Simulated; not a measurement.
Energy ranking of Li₂B structures

Method: DFT PBE, scalar-relativistic, plane waves, PAW. Settings: cutoff 420 eV, Γ-centred meshes spaced at most about 0.3 Å⁻¹, and about 0.25 Å⁻¹ or finer for metals (2π included), Gaussian smearing. No spin polarisation.

The zero of energy is the elements' standard structures at the same level; no fitted shifts are applied.

All energies are static (0 K, no zero-point motion). Only the structures computed here compete, so a lower one can exist.

Invented guesses were relaxed alike, and ends that match in structure were merged. ΔE counts from the first row. Coordination counts B atoms around Li (those within 1.25 times the shortest such distance or 1.15 times the sum of covalent radii; a plus sign parts nearer from farther groups; the shortest distance is added where it is long for a bond). The ends were matched against large subsets of the Crystallography Open Database and the Materials Project, so a missing match doesn't prove that a structure is unreported.

```csv
#,reached from,type and space group,atoms,Å³/atom,coordination,ΔE (meV/atom),gap on mesh (eV),in databases
1,Zr2Al type (I4/mcm),I4/mcm (No. 140),6,11.1,Li 4 from 2.5 Å,0,0.00,no match
2,TmSi2 type (P6/mmm),P6/mmm (No. 191),3,8.9,Li 6,316,0.00,no match
3,MoPt2 type (Immm),Immm (No. 71),3,9.3,Li 5,370,0.00,no match
4,"Ta2H type (C2/m), changed on relaxing",I4/mmm (No. 139),3,10.5,Li 4,382,0.00,no match
5,random cell,P4/mmm (No. 123),3,11.9,Li 4,407,0.00,no match
6,"4-, 6-connected net, elements by coordination",I4_1/amd (No. 141),6,12.0,Li 2+2,440,0.00,no match
7,WS2 type (P-6m2),P-6m2 (No. 187),3,11.4,Li 3,648,0.00,no match
8,Mg2Ge type (Fm-3m),"anti-fluorite, Fm-3m (No. 225)",3,13.6,Li 4,755,0.00,no match
```

The lowest: Space group I4/mcm (No. 140), tetragonal, a = 6.393 Å, c = 3.262 Å. Li has 2 Li at 2.32 Å, 4 B at 2.54 Å, 4 Li at 2.60 Å and 1 Li at 2.87 Å; B has 2 B at 1.63 Å and 8 Li at 2.54 Å. Its energy over the elements is +0.04 eV/atom. The separate elements lie lower, so it is unstable against them. An observed structure of this formula, if there is one, may be missing.

```
CELL_PARAMETERS angstrom
-3.19672 3.19672 1.63105
3.19672 -3.19672 1.63105
3.19672 3.19672 -1.63105
ATOMIC_POSITIONS crystal
Li 0.34146 0.15854 0.50000
Li 0.84146 0.34146 0.18292
Li 0.65854 0.84146 0.50000
Li 0.15854 0.65854 0.81708
B 0.25000 0.25000 0.00000
B 0.75000 0.75000 0.00000
```

The second: Space group P6/mmm (No. 191), hexagonal, a = 3.870 Å, c = 2.054 Å. Li has 2 Li at 2.05 Å, 3 Li at 2.23 Å and 6 B at 2.46 Å; around B lie 2 B at 2.05 Å and 12 Li at 2.46 Å. Counting B atoms around Li, the first has Li 4 from 2.5 Å and the second has Li 6. The first holds B–B chains (shortest 1.63 Å); in the second the shortest B–B distance is 2.05 Å, near bonding range too. Cells relaxed within their symmetry can be saddle points. Some types were kept out of the candidates beforehand, so the set may lack a known form.
